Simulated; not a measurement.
All numbers below come from an electronic-structure code, DFT PBE, scalar-relativistic, plane waves, PAW. Settings: cutoff 420 eV, Γ-centred meshes spaced at most about 0.3 Å⁻¹, and about 0.25 Å⁻¹ or finer for metals (2π included), Gaussian smearing. No spin polarisation.

Temperature and zero-point effects are left out.

Two relaxed structures of BeTe4:

A.

```yaml
crystal:
  lattice:
    - [5.70620, 0.00000, 0.00000]
    - [-2.46940, 5.29406, 0.00000]
    - [-1.81531, -1.72248, 5.79949]
  atoms:
    - { symbol: Be, position: [0.50000, 0.00000, 0.50000] }
    - { symbol: Te, position: [0.00000, 0.00000, 0.50000] }
    - { symbol: Te, position: [0.50000, 0.50000, 0.50000] }
    - { symbol: Te, position: [0.42807, 0.78591, 0.12122] }
    - { symbol: Te, position: [0.57193, 0.21409, 0.87878] }
```

B.

```yaml
crystal:
  lattice:
    - [2.07462, 1.19778, 10.25894]
    - [-2.07462, 1.19778, 10.25894]
    - [0.00000, -2.39556, 10.25894]
  atoms:
    - { symbol: Be, position: [0.07960, 0.07960, 0.07960] }
    - { symbol: Te, position: [0.99532, 0.99532, 0.99532] }
    - { symbol: Te, position: [0.76644, 0.76644, 0.76644] }
    - { symbol: Te, position: [0.26710, 0.26710, 0.26710] }
    - { symbol: Te, position: [0.54035, 0.54035, 0.54035] }
```

Problem. Which is lower in energy, and by how much?

Solution. B is lower, by 145 meV/atom. A has space group P-1 (No. 2), 35.0 Å³/atom and no gap on its mesh; B has space group R3m (No. 160), 30.6 Å³/atom and a gap of 0.36 eV. Counting Te atoms around Be (those within 1.25 times the shortest such distance or 1.15 times the sum of covalent radii; a plus sign parts nearer from farther groups), A has Be 2+4 and B has Be 4. B holds Te–Te nets (shortest 3.03 Å); in A the shortest Te–Te distance is 3.04 Å, near bonding range too. Both come from invented guesses.

No dispersion correction is applied, so the spacing and binding between layers, chains or molecules are poorly described (R3m), and this can change margins and order among such cells. Spin–orbit coupling, which can matter for Te, is left out. Kohn–Sham gaps at this level usually fall short of measured ones. The missing spin–orbit coupling can work the other way here. Cells relaxed within their symmetry can be saddle points.

The preference for B, by 145 meV/atom, probably begins with beryllium. This small ion has only 2s and 2p valence orbitals and favours four tetrahedral bonds, as in BeTe. B provides them, whereas in A two tellurium atoms bind closely and the other four sit too far away for full bonds, leaving Be poorly served in an oversized site.

The tellurium network also matters. In B, one Te lies between two Te layers with six similar neighbours, at distances clearly longer than a normal Te–Te single bond. This suggests electron-rich multicentre p bonding rather than ordinary pairs. Formally, B can be read as Be²⁺, one Te⁴⁺ that keeps its 5s pair, and three Te²⁻, a balanced count that fits its gap, although the real charges must be much smaller in so covalent a network. A's lack of a gap suggests that its Te p states are not cleanly split into filled and empty sets. The ordering doesn't show that BeTe4 would survive against separation into BeTe and tellurium.
